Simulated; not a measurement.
**NiO2: the band gap up the ladder of functionals**

One table from this session's results is given with a row withheld; the runs are named, their logs left out.

Code: an electronic-structure code. PAW datasets, plane waves. All values are calculated for a non-magnetic cell, which may be hypothetical.

### The structure to begin with

The cell was relaxed beforehand with r2SCAN.

In-plane lattice: a = 2.774 Å, b = 2.774 Å, γ = 120.0°; thickness between the outer nuclei 1.88 Å. Near Ni stand 6 O at 1.86 Å; near O stand 3 Ni at 1.86 Å.

Coordinates:

```cif
data_structure
_symmetry_space_group_name_H-M 'P 1'
_symmetry_Int_Tables_number 1
_cell_length_a 2.7735
_cell_length_b 2.7735
_cell_length_c 28.1521
_cell_angle_alpha 90.000
_cell_angle_beta 90.000
_cell_angle_gamma 120.000
_cell_volume 187.54
loop_
_atom_site_label
_atom_site_type_symbol
_atom_site_fract_x
_atom_site_fract_y
_atom_site_fract_z
_atom_site_occupancy
Ni1 Ni 0.00000 0.00000 0.31969 1
O1 O 0.33333 0.66667 0.35310 1
O2 O 0.66667 0.33333 0.28628 1
```
Periodic in the plane only; c spans the vacuum.

The first run:

Input file input.yaml:

```yaml
crystal:
  lattice:
    - [2.7735102837, 0.0, 0.0]
    - [-1.3867551419, 2.4019303634, 0.0]
    - [0.0, 0.0, 28.1521055848]
  atoms:
    - { symbol: Ni, position: [0.0, 0.0, 0.3196918956] }
    - { symbol: O, position: [0.3333333333, 0.6666666667, 0.3530993876] }
    - { symbol: O, position: [0.6666666667, 0.3333333333, 0.2862844037] }
  periodic: [true, true, false]
kpoints:
  mp_grid: { grid: [12, 12, 1] }
  band_path:
    path:
      - [0, 0, 0]
      - [0.5, 0, 0]
      - [0.3333333333333, 0.3333333333333, 0]
      - [0, 0, 0]
    npoints: 10
hamiltonian:
  xc: pbe
scf:
  occupations: { method: fermi_dirac, width: 0.02 }
  n_extra_bands: 4
output:
  forces: true
  stress: true
  eigenvalues: true
  write_density: true
  write_potential: true
  elf: true
  volumetric_format: npy
```

On the command line:

```sh
$ dft run input.yaml --threads 2 --pin off --max-ram 29491MiB --backend cpu --events-out ev --progress --plain --runs-dir out
```

Among the steps run: PBE bands along the symmetry lines; r2SCAN at the same geometry; Single point with HSE06; PBE0 at the same geometry; LDA; Single point with LC-ωPBE; Single point with Hartree-Fock.

One table of the session follows, with a row left open; its other results are not shown here.

| level | gap (eV) |
| --- | --- |
| PBE | 1.39 |
| r2SCAN | 1.84 |
| HSE06 | 3.26 |
| PBE0 | ? |
| LDA | 1.25 |
| LC-ωPBE | 8.35 |
| Hartree-Fock | 11.59 |

**Question.** Estimate the row for PBE0.

The run gave: gap (eV): 4.00. In the column «gap (eV)» it lies between HSE06 (3.26) and LC-ωPBE (8.35).

Meshes: PBE 12×12×1, r2SCAN 12×12×1, HSE06 9×9×1, PBE0 9×9×1, LDA 12×12×1, LC-ωPBE 9×9×1, Hartree-Fock 9×9×1.

The gap runs from 1.25 eV (LDA) to 11.59 eV (Hartree-Fock). Against HSE06, PBE is short by 1.87 eV, at 43 % of it, and r2SCAN 56 %. PBE0 lies 0.74 eV above HSE06, which differs from it by screening the long-range exchange.

Limits of these values: Warnings in the runs' records: xc potential rough in thin density, stress exchange threshold loose, stress scf threshold loose.

Run times: 7 timed runs behind this (inputs of 3 atoms) took 3 to 46 s of wall time each (median 36 s), on 2 threads of AMD EPYC 7R13 (Zen 3), plus one NVIDIA H100 GPU for 4 of the runs. For example: LDA single point, 3 s on 2 threads; PBE band structure, 3.6 s on 2 threads; r2SCAN single point, 8.7 s on 2 threads; PBE0 single point, 36 s on one NVIDIA H100 GPU, with 2 threads; LC-wPBE single point, 38 s on one NVIDIA H100 GPU, with 2 threads; HSE06 single point, 46 s on one NVIDIA H100 GPU, with 2 threads. Each time covers all that its run computed. The hosts were shared, and the program was a development build.
